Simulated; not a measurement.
Input and command of a plane-wave DFT calculation:

```yaml
crystal:
  lattice:
    - [6.2948182547, 0.0, 0.0]
    - [0.0, 6.2948182547, 0.0]
    - [0.0, 0.0, 6.2948182547]
  atoms:
    - { symbol: Ca, position: [0.0, 0.5, 0.25] }
    - { symbol: Ca, position: [0.0, 0.5, 0.75] }
    - { symbol: Ca, position: [0.25, 0.0, 0.5] }
    - { symbol: Ca, position: [0.75, 0.0, 0.5] }
    - { symbol: Ca, position: [0.5, 0.75, 0.0] }
    - { symbol: Ca, position: [0.5, 0.25, 0.0] }
    - { symbol: Ta, position: [0.0, 0.0, 0.0] }
    - { symbol: Ta, position: [0.5, 0.5, 0.5] }
basis:
  ecutwfc: 420
kpoints:
  mp_grid: { grid: [6, 6, 6] }
hamiltonian:
  xc: pbe
scf:
  occupations: { method: gaussian, width: 0.1 }
output:
  forces: true
  stress: true
  eigenvalues: true
relax:
  adjacent_minimum: "off"
  f_tol: 0.01
  max_steps: 80
  cell: { stress_tol: 0.05 }
```

```bash
dft run input.yaml --threads 1 --pin off --max-ram 2560MiB --backend cpu --events-out ev --progress --plain --runs-dir out
```

Processor: Arm Neoverse V2, 1 thread, on a host shared with other jobs.

Task: How long does it run, and how much memory does it take?

Result: About 38 s on 1 thread of Arm Neoverse V2, with other jobs on the host, peak memory 0.54 GiB. It solves 52 bands at 20 k points (the mesh reduced by the symmetry that the task leaves, which can be less than the crystal's) with about 4945 plane waves (on the last cell), in 20 SCF iterations over 3 ionic steps.
